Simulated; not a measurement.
## Relaxing an invented ZnSnN2 structure

All numbers below come from DFT PBE, scalar-relativistic, plane waves, PAW. Cutoff 420 eV, Gaussian smearing, Γ-centred meshes. Cell and atoms relax first on a coarse mesh, the cell is then made exact in the group found at 0.06 to 0.08 Å, and last on a converged mesh; the steps can't lower the symmetry of their start. No spin polarisation.

The guess for ZnSnN2 was proposed by analogy with related compounds (I-42d, No. 122). Its size is a guess.

```xyz
8
Lattice="-2.4000 2.4000 4.7500 2.4000 -2.4000 4.7500 2.4000 2.4000 -4.7500" Properties=species:S:1:pos:R:3 pbc="T T T"
Zn    0.0000    2.4000    2.3750
Zn    0.0000    0.0000    0.0000
Sn    2.4000    0.0000    2.3750
Sn    0.0000    0.0000    4.7500
N    -1.1040    1.2000    5.9375
N     1.2000    1.1040    3.5625
N     3.5040    1.2000    1.1875
N     1.2000    1.2960   -1.1875
```

Formation energies are uncorrected and refer to the elements' standard structures at the same level (N₂ as a molecule). The references include grey tin.

Task: Where does the relaxation end?

Result: The symmetry stays I-42d (No. 122). The end has the chalcopyrite type. The volume per atom grows by 1.7 %, from 13.7 to 13.9 Å³. The shortest distance goes from 2.02 Å (Sn–N) to 2.07 Å (Zn–N). Conventional cell: a = 4.799 Å, c = 9.666 Å. Zn is surrounded by 4 N at 2.07 Å; Sn has 4 N at 2.09 Å; N has 2 Zn at 2.07 Å and 2 Sn at 2.09 Å.

```
CELL_PARAMETERS angstrom
-2.39959 2.39959 4.83312
2.39959 -2.39959 4.83312
2.39959 2.39959 -4.83312
ATOMIC_POSITIONS crystal
Zn 0.75000 0.25000 0.50000
Zn 0.00000 0.00000 0.00000
Sn 0.25000 0.75000 0.50000
Sn 0.50000 0.50000 0.00000
N 0.87500 0.37135 0.99635
N 0.62865 0.62500 0.50365
N 0.37500 0.87865 0.00365
N 0.12135 0.12500 0.49635
```

Task: How does it come out in energy, and is it a metal?

Result: The formation energy is +0.07 eV/atom. The gap on the 10×10×10 mesh of the 8-atom cell is 0 eV (the bands meet within 0.015 eV).

The separate elements lie lower, so it is unstable against them.

The last run used Gaussian smearing of 0.10 eV. The zero gap may come from the functional, which often closes small gaps. A structure relaxed within its symmetry needn't be a true minimum.

Time and hardware: of two of the runs behind this (PBE cell relaxation; inputs of 8 atoms), the shorter took 42 s of wall time and the longer 2.5 min, on one thread of Intel Xeon Platinum 8259CL (Skylake/Cascade Lake). Launch command: `dft run input.yaml --threads 1 --pin off --max-ram 2560MiB --backend cpu --events-out ev --progress --plain --runs-dir out`. The hosts were shared, so the times are rough. The program was a development build.
